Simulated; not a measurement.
Method: PBE, scalar-relativistic; no spin polarisation; PAW, 420 eV, 8×8×8 k-mesh, Gaussian smearing of 0.05 eV; PAW files: the program's generated set soft_2.

A compound SrX has these computed properties.

* Space group: Cmcm (No. 63)
* Conventional cell: a = 5.123 Å, b = 12.403 Å, c = 4.711 Å, α = 90.00°, β = 90.00°, γ = 90.00°
* Volume: 37.42 Å³/atom
* Band gap: zero (metallic)
* Density of states at the Fermi level: about 0.4 states/(eV·atom)
* Bader charges: Sr 1.25; X -1.25 e
* Formation energy from the elements (0 K, uncorrected): -0.55 eV/atom
* Bulk modulus (Birch–Murnaghan): 28 GPa
* Pressure derivative B0′: 4.6

Sites: Sr on 4c, X on 4c.

Q: Which element is X?
A. Tl
B. Bi
C. Pb
D. Hg

A: C. X is Pb, so the compound is SrPb.

The start was a prototype's sites filled with these elements; the Crystallography Open Database holds the compound in this structure.

For elements this heavy, spin–orbit coupling would shift levels and gaps; it isn't included here. The relaxed cell is 5 % larger in volume than the cell of this structure in the Crystallography Open Database (35.66 Å³/atom, 1967).

Wall times with 4 atoms in the input, where recorded: PBE fixed-volume relaxation (7 runs), 26 to 48 s each; PBE single point, 60 s. They ran on 2 threads of Intel Xeon 6975P-C (Granite Rapids). This isn't a like-for-like benchmark. The hosts were shared, so the times are rough. The program was a development build.
